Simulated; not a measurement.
Theory: DFT PBE, scalar-relativistic, plane waves, PAW. Settings: cutoff 420 eV, Γ-centred meshes spaced at most about 0.3 Å⁻¹, and about 0.25 Å⁻¹ or finer for metals (2π included), Gaussian smearing. No spin polarisation.

All energies are static (0 K, no zero-point motion).

Compare these two cells of Mg₃SeO, each relaxed at this level.

A.

```
Mg Se O
1.0
     4.10835    0.00000    0.00000
     0.00000    4.10835    0.00000
     0.00000    0.00000    6.93626
Mg Se O
3 1 1
Direct
  0.50000 0.00000 0.32550
  0.50000 0.50000 0.93549
  0.00000 0.50000 0.32550
  0.50000 0.50000 0.56445
  0.00000 0.00000 0.28665
```

B.

```
Mg Se O
1.0
     2.84706    1.64375    4.19011
    -2.84706    1.64375    4.19011
     0.00000   -3.28751    4.19011
Mg Se O
3 1 1
Direct
  0.50000 0.83281 0.16719
  0.83281 0.16719 0.50000
  0.16719 0.50000 0.83281
  0.00000 0.00000 0.00000
  0.50000 0.50000 0.50000
```

Question: Which is lower in energy, and by how much?

Answer: A is lower, by 79 meV/atom. A has space group P4mm (No. 99), 23.4 Å³/atom and no gap on its mesh; B has space group R32 (No. 155), 23.5 Å³/atom and no gap. Counting O or Se atoms around Mg (for each partner element, those within 1.25 times its shortest distance or 1.15 times the sum of covalent radii, where it is the nearest in units of that sum or under 1.3; a plus sign parts groups by distance over the sum of covalent radii; a slash parts the counts of unlike sites), A has Mg 1/4 and B has Mg 1+2. In A, Mg on a site of symmetry 2mm is surrounded by 2 O at 2.07 Å and 2 Se at 2.64 Å; around Se lie 5 Mg at 2.57–2.64 Å; O is surrounded by 4 Mg at 2.07 Å; 1 more site not described. In B, Mg has 1 O at 1.90 Å and 2 Se at 2.83 Å; Se has 6 Mg at 2.83 Å; around O lie 3 Mg at 1.90 Å. Both come from invented guesses.

Cells relaxed within their symmetry can be saddle points.
